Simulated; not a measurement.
PdAu:

```
CELL_PARAMETERS angstrom
0.00000 2.43460 2.43460
2.43460 0.00000 2.43460
2.43460 2.43460 0.00000
ATOMIC_POSITIONS crystal
Pd 0.00000 0.00000 0.00000
Au 0.50000 0.50000 0.50000
```

The cell was built by a generator and needn't be a form met in nature.

| Quantity | Value |
| --- | --- |
| Program | unnamed code |
| Task | relaxation of cell and atoms |
| Functional | PBEsol0 |
| Potentials or basis | built-in PAW |
| Cutoff | 420 eV (not typed: the program's choice for these potentials) |
| k mesh | 5 × 5 × 5 |
| Occupations | fermi-dirac, width 0.05 eV |
| Spin | no spin polarisation |

At the start: volume 14.43 Å³/atom.

Q: How do energy, volume and symmetry change on relaxing?

A: It ends after 8 steps and the volume is 18.16 Å³/atom (+25.8 %); space group Fm-3m (No. 225, to 0.05 Å).

The path:
```tsv
step	energy change (eV)	largest force (eV/Å)	volume (Å³)
1	0.0000	0.0000	28.86
2	-0.9751	0.0000	33.29
3	-1.0910	0.0000	35.17
4	-1.1062	0.0000	36.38
5	-1.1065	0.0000	36.27
6	-1.1142	0.0000	36.27
7	-1.1142	0.0000	36.31
8	-1.1143	0.0000	36.31
```

Final structure:
```xyz
2
Lattice="0.0000 2.6283 2.6283 2.6283 0.0000 2.6283 2.6283 2.6283 0.0000" Properties=species:S:1:pos:R:3 pbc="T T T"
Pd    0.0000    0.0000    0.0000
Au    2.6283    2.6283    2.6283
```

Caveat: the k mesh is coarse (spacing up to 0.45 Å⁻¹), so the values aren't converged, least of all with exact exchange; the volume moved by over 15 %; the plane-wave basis is chosen anew once the cell has moved, so the energies of steps on either side of that aren't comparable; the PAW data sets come from PBE, with cores solved anew for the run's functional, which leaves a small shift of forces and pressure.

Time and hardware: the PBEsol0 cell relaxation behind this (2 atoms in its input) took 84 s (wall time) on one NVIDIA H100 GPU, with 2 threads of AMD EPYC 7R13 (Zen 3). The host was shared with other jobs. The program was a development build.
